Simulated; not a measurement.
# BeTe (F-43m): thermal expansion under pressure, part 2 of 5

Aim: how pressure changes the thermal expansion of BeTe.

DFT RPBE, scalar-relativistic, plane waves, PAW.

So far. Step 2 (A first coarse run): The start is under 6.0 GPa at this level and looks like an insulator or semiconductor on this mesh.

The database entry behind the starting cell differs from later determinations by our own check (an axis about 1.5 % short against later determinations), so it need not match the best structure at ambient conditions.

## (4) A second relaxation

The relaxation is run once more from where the first one ended, as the script does after a large change of volume or of the gap, with mesh and occupations reviewed.

File input.yaml:

```yaml
crystal:
  lattice:
    - [0.0, 2.8581015448, 2.8581015448]
    - [2.8581015448, 0.0, 2.8581015448]
    - [2.8581015448, 2.8581015448, 0.0]
  atoms:
    - { symbol: Be, position: [0.0, 0.0, 0.0] }
    - { symbol: Te, position: [0.25, 0.25, 0.25] }
kpoints:
  mp_grid: { grid: [8, 8, 8] }
hamiltonian:
  xc: rpbe
scf:
  occupations: { method: gaussian, width: 0.02 }
output:
  forces: true
  stress: true
  eigenvalues: true
  write_density: true
  write_potential: true
  elf: true
  volumetric_format: npy
relax:
  adjacent_minimum: "off"
  f_tol: 0.005
  max_steps: 80
  cell: { stress_tol: 0.05 }
```

Started as:

```sh
$ dft run input.yaml --threads 4 --pin off --max-ram 8192MiB --backend cpu --events-out ev --progress --plain --runs-dir out
```

Numbers of over 12 decimals in the logs are rounded to 6 here.

What it wrote:

```text
[...]
Crystal: 2 atoms, lattice volume = 46.694 Å³
Basis set: ecut = 420 eV, 941 PW (Γ), exchange–correlation on 60×60×60 points (8 copies of the dense FFT grid, shifted against one another)
Bands: 13, of which v1, the nominal top of the filled ones, is band 9 counted from 1 (8 counted from 0)
Symmetry: 24 space group operations
[...]
k-points: 29 of 512 (time reversal used)
[...]
SCF iter   1: F=—  HF=-7083.246830 eV  |F-HF|=—  |Δ(HF+E_count)|=         —  Δρ=1.59e-3  dr2=1.13e-3  ethr=1.77e-3  ⟨swp⟩=7.3  Hψ=2491  notcnv=0
[...]
SCF iter   6: F=-7083.247006 eV  HF=-7083.247006 eV  |F-HF|=7.43e-9  |Δ(HF+E_count)|=   5.95e-8  Δρ=3.15e-6  dr2=8.44e-9  ethr=5.56e-10  ⟨swp⟩=10.4  Hψ=2603  notcnv=0
SCF 1 converged in 6 iterations: F = -7083.247006 eV  dr2 = 8.44e-9
[...]
relax step   1: F+E_penalty+E_count = -7083.24700608 eV  Δ(F+E_penalty+E_count) = +0.000e0 eV  max|allowed force component| = 1.301e-16 eV/Å  Δτ_max = 0.0000 Å  P = +0.012 GPa  Ω = 46.694 Å³  (6 SCF iters, dr2 threshold 1.00e-7 eV, accepted)
[...]
SCF iter   1: F=—  HF=-7083.247016 eV  |F-HF|=—  |Δ(HF+E_count)|=         —  Δρ=3.42e-6  dr2=9.40e-9  ethr=1.32e-6  ⟨swp⟩=2.2  Hψ=3339  notcnv=0
eigensolver tolerance schedule: the retry pair's looser diagonalisation over-reported the residual by 25348.21 of it (diagonalisation noise at an unbounded share of the residual, at the tolerance the schedule requests for it); recorded, not acted on — ethr = c·dr2/N_el stays at c = 1.0e-1
[...]
SCF iter   2: F=—  HF=-7083.247006 eV  |F-HF|=—  |Δ(HF+E_count)|=   9.66e-6  Δρ=1.60e-6  dr2=8.50e-10  ethr=5.22e-11  ⟨swp⟩=3.1  Hψ=772  notcnv=0
[...]
SCF iter   4: F=-7083.247006 eV  HF=-7083.247006 eV  |F-HF|=9.09e-13  |Δ(HF+E_count)|=  1.29e-10  Δρ=1.80e-7  dr2=9.44e-12  ethr=1.00e-12  ⟨swp⟩=5.4  Hψ=2033  notcnv=0
SCF 2 converged in 4 iterations: F = -7083.247006 eV  dr2 = 9.44e-12
relax step   2: F+E_penalty+E_count = -7083.24700609 eV  Δ(F+E_penalty+E_count) = -4.517e-9 eV  max|allowed force component| = 1.324e-16 eV/Å  Δτ_max = 0.0000 Å  P = +0.012 GPa  Ω = 46.694 Å³  stress off target by 1.20e-2 GPa  SCF on the basis re-selected at this cell (its energy is not comparable with the rows above)  (4 SCF iters)
[...]
SCF converged after 4 iterations
Free energy (F): -7083.247006 eV
[...]
Internal energy: -7083.247006 eV  (E = F + TS)
E sigma→0 (E₀):  -7083.247006 eV
Fermi energy:    8.011323 eV
[...]
--- Stress (GPa, compression-positive) ---
        0.011997       0.000000      -0.000000
       -0.000000       0.011997       0.000000
       -0.000000       0.000000       0.011997
  P = ⅓ Tr σ = 0.0120 GPa (0.120 kbar)
--- Band table (eV; the first three rows and the last of 29) ---
  k-point 0: bands = [... 5 lower, -5.0733, 6.9150, 6.9150, 6.9150, 10.5169, 10.6032, 10.6032, 10.6032]
  k-point 1: bands = [... 5 lower, -4.9353, 5.6688, 6.6999, 6.6999, 10.4348, 10.9256, 10.9256, 11.8509]
  k-point 2: bands = [... 5 lower, -4.5569, 3.7656, 6.2916, 6.2916, 10.1933, 11.4404, 11.4404, 13.8052]
  k-point 28: bands = [... 5 lower, -3.3604, 2.5173, 3.4815, 3.9453, 12.2859, 12.4536, 12.6016, 12.9474]
--- Relaxed structure (1 steps of the walk, 1 accepted, 1 SCFs on fresh bases) ---
[...]
cell:  # Å, volume = 46.6942 Å³
    - [0.0, 2.8581015448, 2.8581015448]
    - [2.8581015448, 0.0, 2.8581015448]
    - [2.8581015448, 2.8581015448, 0.0]
  atoms:
    - { symbol: Be, position: [0.0, 0.0, 0.0] }
    - { symbol: Te, position: [0.25, 0.25, 0.25] }
```

The job ended after 1.6 s (4 threads of Arm Neoverse V1, shared host; peak memory 0.34 GiB).

Little changed from the start: no atom moved by 0.005 Å and no cell edge by 0.1 %.

This step gave:

- pressure: 0.01200 GPa

ELF in the ac plane of a cell with a along [110], b along [-110] and c along [001] of the cube at fractional y = 0.000, with atoms of Be and Te within 0.2 Å of it. It is the smooth field of the valence electrons, not physical close to the nuclei.

Ten even steps from '0' (0.00) to '9' (0.87), each cell a mean:
```
03898668983016987678961
27986556897249975457994
48973114797469852125896
36752002576347640004774
14652002564136641014662
03664334652014653235641
01466556641002566566520
00146666410000356765200
00012442100000023432000
00000110000000000100000
10000000000100000000000
21100000011221000000012
33100000013332100000123
33210000123332110001123
01222222221012222222221
00466666640002566666520
```
Columns run along a (8.1 Å), rows up along c (5.7 Å), edges of the conventional cell, whose origin can differ from the input's. Atoms in or near the plane, at fractional coordinates: Be at (0.50, 0.00), Be at (0.00, 0.00), Te at (0.75, 0.75), Te at (0.25, 0.75).

Valence density in the ac plane of a cell with a along [110], b along [-110] and c along [001] of the cube at fractional y = 0.000, with atoms of Be and Te within 0.2 Å of it. It is the smooth field of the valence electrons, not physical close to the nuclei.

Ten steps, logarithmic in the rise over the least value, from '_' (0 e/Å³) to '@' (15 e/Å³), each cell a mean:
```
....::::::::::::::::......::::::::::::::::::..
..::::----====----::::....::::--==++==--::::..
....::--**%%%%**--::......::--==##%%##==--::..
....::==##@@@@##==::......::--**@@@@@@**--::..
__..::==##@@@@##==::..____..--++%%@@%%++::..__
____..--++****==::..______..::--**##**--::..__
____....::----::....________..::------::..____
______............____________....::....______
______________________________________________
______________________________________________
______________________________________________
______________________________________________
....________________......__________________..
....________________........______________....
......____________............__________......
__....................__......................
```
Columns run along a (8.1 Å), rows up along c (5.7 Å), edges of the conventional cell, whose origin can differ from the input's. Atoms in or near the plane, at fractional coordinates: Be at (0.50, 0.00), Be at (0.00, 0.00), Te at (0.75, 0.75), Te at (0.25, 0.75).

Electrostatic potential energy in the ac plane of a cell with a along [110], b along [-110] and c along [001] of the cube at fractional y = 0.000, with atoms of Be and Te within 0.2 Å of it. With pseudopotentials it is smooth inside the atoms' cores, unlike the true potential.

Ten even steps from '0' (-24 eV) to '9' (36 eV), each cell a mean:
```
01444444440002444444420
23442222443224432223442
44423773244444326862344
55426996245555339993355
55425995245555338983355
55432442355555423532455
55543223455555543234555
55555445555555555455555
55555555555555555555555
55555555555555555555555
55555555555555555555555
55555555555555555555555
55555555555555555555555
34555555554344555555544
02455555542013555555431
00355555530002455555420
```
Columns run along a (8.1 Å; values clipped at the 3rd and 97th percentile), rows up along c (5.7 Å), edges of the conventional cell, whose origin can differ from the input's. Atoms in or near the plane, at fractional coordinates: Be at (0.50, 0.00), Be at (0.00, 0.00), Te at (0.75, 0.75), Te at (0.25, 0.75).

## (5) Tight relaxation

The relaxation is repeated with tighter thresholds on force and stress, since phonons are sensitive to what is left; a change of mesh or smearing in the input moves the cell too.

input.yaml, the sections that differ from step 4:

```yaml
scf:
  occupations: { method: fixed }
output:
  forces: true
  stress: true
  eigenvalues: true
relax:
  adjacent_minimum: "off"
  f_tol: 0.001
  max_steps: 60
  cell: { stress_tol: 0.01 }
# crystal, kpoints, hamiltonian: as in step 4
```

What it wrote:

```text
[...]
Crystal: 2 atoms, lattice volume = 46.694 Å³
Basis set: ecut = 420 eV, 941 PW (Γ), exchange–correlation on 60×60×60 points (8 copies of the dense FFT grid, shifted against one another)
Bands: 13, of which v1, the nominal top of the filled ones, is band 9 counted from 1 (8 counted from 0)
Symmetry: 24 space group operations
[...]
k-points: 29 of 512 (time reversal used)
[...]
k-point 28: bands = [... 5 lower, -3.3636, 2.5145, 3.4790, 3.9427, 12.2816, 12.4487, 12.5977, 12.9420]
--- Relaxed structure (2 steps of the walk, 2 accepted, 1 SCFs on fresh bases) ---
[...]
cell:  # Å, volume = 46.7090 Å³
    - [0, 2.858404, 2.858404]
    - [2.858404, 0, 2.858404]
    - [2.858404, 2.858404, 0]
  atoms:
    - { symbol: Be, position: [0, 0, 0] }
    - { symbol: Te, position: [0.25, 0.25, 0.25] }
[key lines of the parts left out:]
SCF converged after 5 iterations
Free energy (F): -7083.247007 eV
Fermi energy:    6.910934 eV
P = ⅓ Tr σ = -0.0048 GPa (-0.048 kbar)
```

It took 2 s on 4 threads; peak memory 0.34 GiB.

Little changed from the start: no atom moved by 0.005 Å and no cell edge by 0.1 %.

Numbers from this step:

```
pressure : -0.004751 GPa
```

The residual pressure is -0.0048 GPa, small enough for phonons.

## (6) A faulty attempt

This input was changed on purpose, to see how the program answers.

File input.yaml:

```yaml
crystal:
  lattice:
    - [0.0, 2.8584041238, 2.8584041238]
    - [2.8584041238, 0.0, 2.8584041238]
    - [2.8584041238, 2.8584041238, 0.0]
  atoms:
    - { symbol: Be, position: [0.0, 0.0, 0.0] }
    - { symbol: Te, position: [0.25, 0.25, 0.25] }
kpoints:
  mp_grid: { grid: [8, 8, 8] }
hamiltonian:
  xc: rpbe
scf:
  occupations: { method: fixed }
  max_iter: 60
output:
  eigenvalues: true
phonons:
  method: dfpt
  qmesh: [4, 4, 4]
  temperatures: { t_max: 500, t_step: -50 }
  thermal_expansion: {}
```

What it wrote:

```text
Error: invalid value for `phonons.temperatures.t_step`: must be finite and > 0; got -50 K
```

Run time: 0.03 s. Hardware: 4 threads; peak memory 0.032 GiB.

The program refused the input before any cycle.

The program's message: “Error: invalid value for `phonons.temperatures.t_step`: must be finite and > 0; got -50 K”

The fault put into the input: a negative temperature step.

## (7) Relaxation under pressure, pressure 2 GPa

The study at pressure needs a start near its own equilibrium, so the cell is first relaxed to that pressure.

input.yaml, the sections that differ from step 6:

```yaml
scf:
  occupations: { method: fixed }
output:
  forces: true
  stress: true
  eigenvalues: true
relax:
  adjacent_minimum: "off"
  f_tol: 0.001
  max_steps: 60
  cell: { stress_tol: 0.05, p_target: 2.0 }
# crystal, kpoints, hamiltonian: as in step 6
# phonons: removed
```

What it wrote:

```text
[...]
Crystal: 2 atoms, lattice volume = 46.709 Å³
Basis set: ecut = 420 eV, 941 PW (Γ), exchange–correlation on 60×60×60 points (8 copies of the dense FFT grid, shifted against one another)
Bands: 13, of which v1, the nominal top of the filled ones, is band 9 counted from 1 (8 counted from 0)
Symmetry: 24 space group operations
[...]
k-points: 29 of 512 (time reversal used)
[...]
k-point 28: bands = [... 5 lower, -3.0020, 2.8275, 3.7601, 4.2422, 12.7607, 12.9885, 13.0344, 13.5534]
--- Relaxed structure (4 steps of the walk, 4 accepted, 1 SCFs on fresh bases) ---
[...]
cell:  # Å, volume = 45.0834 Å³
    - [0, 2.824850, 2.824850]
    - [2.824850, 0, 2.824850]
    - [2.824850, 2.824850, 0]
  atoms:
    - { symbol: Be, position: [0, 0, 0] }
    - { symbol: Te, position: [0.25, 0.25, 0.25] }
[key lines of the parts left out:]
SCF converged after 5 iterations
Free energy (F): -7083.237208 eV
Fermi energy:    7.375000 eV
P = ⅓ Tr σ = 1.9963 GPa (19.963 kbar)
```

The job ended after 3.3 s (4 threads; peak memory 0.34 GiB; 11 s of CPU time).

Relaxation path:

| step | energy less that of the first step (eV) | largest force component (eV/Å) | pressure (GPa) | volume (Å³) |
| --- | --- | --- | --- | --- |
| 1 | 0.0000 | 0.0000 | 0.00 | 46.71 |
| 2 | 0.0228 | 0.0000 | 3.17 | 44.25 |
| 3 | 0.0091 | 0.0000 | 1.94 | 45.13 |
| 4 | 0.0096 | 0.0000 | 2.00 | 45.08 |
| 5* | 0.0098 | 0.0000 | 2.00 | 45.08 |

Relaxation steps marked * repeat the geometry before them on a plane-wave basis chosen anew for their cell, so energy and pressure can jump there.

The run keeps the 24 symmetry operations that it works with, so distortions that break them were not tested.

| conventional cell, symmetrised | before | after | change |
| --- | --- | --- | --- |
| a (Å) | 5.717 | 5.650 | -1.2 % |
| b (Å) | 5.717 | 5.650 | -1.2 % |
| c (Å) | 5.717 | 5.650 | -1.2 % |
| volume (Å³/atom) | 23.35 | 22.54 | -3.5 % |

The relaxed structure:

```
Be Te
1.0
     0.00000    2.82485    2.82485
     2.82485    0.00000    2.82485
     2.82485    2.82485    0.00000
Be Te
1 1
Direct
  0.00000 0.00000 0.00000
  0.25000 0.25000 0.25000
```

Numbers from this step:

- pressure: 1.996 GPa
- gap on the k-mesh: 2.106 eV
- volume per atom: 22.54 Å³

The cell shrank by 3.5 % in volume.

(Continued in part 3 of 5.)

[Logs are printed without paths, hosts, clocks, repeated set-up lines and the standing remarks that a program may print on its own settings, such as how far it seeks lower states.]

[Hosts, paths, dates, database ids (printed as entryN), source tags and the programs' standing remarks are cut or masked in the printed files.]

[A step with changed settings may run another functional than the one named; its input shows which.]
